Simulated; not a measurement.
## KVF3: single run

The input file (plane waves):

```yaml
crystal:
  lattice:
    - [7.82490346, 0.0, 0.0]
    - [0.0, 7.82490346, 0.0]
    - [0.0, 0.0, 7.82490346]
  atoms:
    - { symbol: V, position: [0.0, 0.0, 0.0], spin: 2.3 }
    - { symbol: F, position: [0.5, 0.0, 0.0] }
    - { symbol: F, position: [0.0, 0.5, 0.0] }
    - { symbol: F, position: [0.0, 0.0, 0.5] }
    - { symbol: K, position: [0.5, 0.5, 0.5] }
kpoints:
  mp_grid: { grid: [4, 4, 4], shift: [0, 0, 0] }
magnetization:
  spin_polarized: true
scf:
  occupations: { method: fermi_dirac, width: 0.0122 }
  max_iter: 60
hamiltonian:
  pseudopotentials: { kind: paw }
  xc: pbe
  hubbard:
    projectors: all-electron-ortho-atomic
    sites: [{ species: V, l: d, u_eff: 4.66 }]
basis:
  ecutwfc: 420
output:
  forces: true
  stress: true
  eigenvalues: true
```

Launch command:

```bash
dft run input.yaml --threads 1 --pin off --max-ram 2560MiB --backend cpu --events-out ev --progress --plain --runs-dir out
```

Origin of the cell: a known structure type with other elements, at an estimated volume, so it need not be a known compound.

Output (shortened):

```
V: projections on atomic orbitals take those of the free atom [Ne] 3s2 3p6 3d3 4s2, of charge +0.00 (hamiltonian.pseudopotentials.projection_atoms); the dataset's partial waves leave at most […]
F: projections on atomic orbitals take those of the free atom [He] 2s2 2p5, of charge +0.00 (hamiltonian.pseudopotentials.projection_atoms); the dataset's partial waves leave at most 1.6e-8 o […]
K: projections on atomic orbitals take those of the free atom [Ne] 3s2 3p6 4s1, of charge +0.00 (hamiltonian.pseudopotentials.projection_atoms); the dataset's partial waves leave at most 2.3e […]
Pseudopotentials: kind: paw
Pseudopotential: V, paw, valence charge 13, recommended cutoff 420 eV (normal), V.paw
Pseudopotential: F, paw, valence charge 7, recommended cutoff 420 eV (normal), F.paw
Pseudopotential: K, paw, valence charge 9, recommended cutoff 420 eV (normal), K.paw
Functional definition: PBE
  exchange = pbe_x(kappa = kappa, mu = beta*pi^2/3)
  correlation = pbe_c(beta = beta)
Crystal: 5 atoms, lattice volume = 479.112 Å³
Basis set: ecut = 420 eV, 9315 PW (Γ), exchange–correlation on 108×108×108 points (8 copies of the dense FFT grid, shifted against one another)
[… 11 lines left out …]
Starting moments: Σ|m| = 2.3 μB on 1 of 5 sites
Functional: x = pbe(κ = 0.804, μ = 0.219515), c = pbe(β = 0.066725)
SCF iter   1: F=—  HF=-6914.486127 eV  Δρ=1.82e-1  dr2=7.65e2  dr2_m=4.35e0  M=0.240 μB ∫|m|=0.270 μB
SCF iter   2: F=—  HF=-6901.147097 eV  Δρ=1.04e-1  dr2=1.74e2  dr2_m=2.04e0  M=0.873 μB ∫|m|=0.873 μB  defer=1
SCF iter   3: F=—  HF=-6874.115640 eV  Δρ=7.32e-2  dr2=9.59e1  dr2_m=1.08e0  M=0.199 μB ∫|m|=0.208 μB  defer=28
SCF iter   4: F=—  HF=-6862.376579 eV  Δρ=4.65e-2  dr2=7.00e0  dr2_m=5.30e0  M=3.000 μB ∫|m|=3.706 μB  defer=23
[… 14 lines left out …]
SCF iter  19: F=—  HF=-6865.844511 eV  Δρ=4.18e-5  dr2=1.44e-5  dr2_m=1.75e-6  M=3.000 μB ∫|m|=4.412 μB  defer=10
SCF iter  20: F=—  HF=-6865.844510 eV  Δρ=9.89e-6  dr2=7.23e-7  dr2_m=1.26e-7  M=3.000 μB ∫|m|=4.410 μB  defer=10
SCF iter  21: F=—  HF=-6865.844510 eV  Δρ=4.69e-6  dr2=1.64e-7  dr2_m=2.40e-8  M=3.000 μB ∫|m|=4.410 μB  defer=10
SCF iter  22: F=-6865.844510 eV  HF=-6865.844510 eV  Δρ=1.56e-6  dr2=2.21e-8  dr2_m=2.36e-9  M=3.000 μB ∫|m|=4.410 μB
Error: SIGTERM received: cancelled ahead of the end of the searches for a lower state and the checks behind the self-consistent cycle: the result that stood is reported, with what was made of […]
SCF converged after 22 iterations
Magnetization: 3.0000 μB (23.0000 up, 20.0000 down)
Absolute magnetization: 4.4098 μB (∫|ρ↑−ρ↓|, with the PAW one-centre terms)
Spin contamination: 0.4811 ħ² per cell (⟨S²⟩ above its minimum at these occupations)
Per-site moments (μB) at R_I (Å): [(3.415578, 1.613886), (-0.228113, 1.613886), (-0.228113, 1.613886), (-0.228113, 1.613886), (0.000655, 2.282380)]
Free energy (F): -6865.844510 eV
Harris-Foulkes:  -6865.844510 eV  (|F-HF|=1.77e-8)
[… 23 lines left out …]
  atom   2  F      0.000000    -0.000000     0.000000
  atom   3  F      0.000000    -0.000000     0.000000
  atom   4  F      0.000000    -0.000000     0.000000
  atom   5  K      0.000000     0.000000    -0.000000
  max |Σ_I F_I| component: 0.0 eV/Å
--- Stress (GPa, compression-positive) ---
       -1.759802       0.000000       0.000000
       -0.000000      -1.759802       0.000000
        0.000000       0.000000      -1.759802
  P = ⅓ Tr σ = -1.7598 GPa (-17.598 kbar)
Occupation matrices written to <dir>
```

Problem. What is wrong with this input?

Solution. It holds a lattice typed in bohr: `crystal.lattice` scaled. The run was cut off at its time limit.

It ran for 4.3 min on 1 thread of Intel(R) Xeon(R) 6975P-C (Granite Rapids), on a shared host, peak memory 1.5 GiB, from the program's own first density.
